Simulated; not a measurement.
Theory: DFT PBE, scalar-relativistic, plane waves, PAW. Cutoff 420 eV, Γ-centred meshes of about 0.25 Å⁻¹ or finer for metals and 0.3 Å⁻¹ for insulators (2π included), Gaussian smearing. No spin polarisation.

Temperature and zero-point effects are left out.

Compare these two cells of Ca2Si3N3, each relaxed at this level.

A. Space group Fmm2 (No. 42), orthorhombic, a = 6.829 Å, b = 7.270 Å, c = 10.749 Å. Ca is surrounded by 2 N at 2.45 Å, 3 N at 2.67–2.75 Å and 1 Si at 2.88 Å; around Si on a site of symmetry m lie 2 N at 1.68–1.71 Å and 1 Si at 2.27 Å; Si on a site of symmetry mm2 has 2 Si at 2.27 Å and 2 Ca at 2.88 Å; around N on a site of symmetry m lie 1 Si at 1.68 Å, 2 Ca at 2.45 Å and 2 Ca at 2.67 Å; N on a site of symmetry mm2 is surrounded by 2 Si at 1.71 Å and 2 Ca at 2.75 Å.

B. Space group Amm2 (No. 38), orthorhombic, a = 10.209 Å, b = 4.934 Å, c = 8.409 Å. Around Ca lie 3 N at 2.47–2.52 Å, 1 Si at 2.69 Å and 2 Si at 2.93 Å; Si on a site of symmetry m has 2 N at 1.71–1.81 Å, 1 Ca at 2.69 Å, 2 Ca at 2.93 Å and 1 Si at 2.95 Å; around Si on a site of symmetry mm2 lie 2 N at 1.78 Å; N on a site of symmetry m is surrounded by 2 Si at 1.71–1.78 Å and 2 Ca at 2.52 Å; N on a site of symmetry mm2 has 2 Si at 1.81 Å and 2 Ca at 2.47 Å.

Task: Which is lower in energy, and by how much?

Result: A is lower, by 160 meV/atom. A has space group Fmm2 (No. 42), 16.7 Å³/atom and no gap on its mesh; B has space group Amm2 (No. 38), 26.5 Å³/atom and no gap. The shortest distance is 1.68 Å (Si–N) in A and 1.71 Å (Si–N) in B. A holds Si–Si units of three or more atoms (shortest 2.27 Å); in B the shortest Si–Si distance is 2.95 Å. Both come from trial cells of a structure search, whose lowest cell (R32, 15.0 Å³/atom) lies 115 meV/atom below the lower of the two.

Weakly bound directions are ill-defined at this level, which has no dispersion term (Amm2), and this can change margins and order among such cells. In Fmm2, Amm2 an odd number of electrons in the primitive cell allows no gap without spin; a larger cell or a magnetic state could open one. Trial moments fell under 0.15 μB along the way in Fmm2 and Amm2; another start might hold them. Cells relaxed within their symmetry can be saddle points. Some types were kept out of the candidates beforehand, so the set may lack a known form.

Wall-clock times with 8 atoms in the input, where recorded: PBE single point (4 runs), 32 to 36 s each; PBE cell relaxation (3 runs), 87 s to 4.6 min each. They ran on one thread of Arm Neoverse V1. Launch command: `dft run input.yaml --threads 1 --pin off --max-ram 2560MiB --backend cpu --events-out ev --progress --plain --runs-dir out`. This isn't a like-for-like benchmark. The hosts were shared, so the times are rough. The program was a development build.
